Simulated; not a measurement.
One slab under several functionals: diamond Si (111), 6 layers

All-electron LAPW, scalar-relativistic, no spin–orbit coupling; no spin polarisation. Each functional has its own bulk lattice constant and relaxed 1×1 slab, with 16 to 20 Å of vacuum and a dipole correction.

```tsv
functional	area (Å²)	γ (J/m²)	Φ (eV)	Δd12 (%)
LDA	12.64	1.65	4.98	-14.0
PBE	12.96	?	?	-13.6
r²SCAN	12.83	1.68	4.93	-15.1
```

Problem. Give the missing entry: row "PBE", column "Φ (eV)".

Solution. 4.81.

Problem. Give the missing entry: row "PBE", column "γ (J/m²)".

Solution. 1.48.

Timing: 9 timed runs behind this took 12 to 93 s of wall time each (median 35 s), on 2 threads of Arm Neoverse V1 or Intel Xeon Platinum 8488C (Sapphire Rapids). Shared hosts; development build.
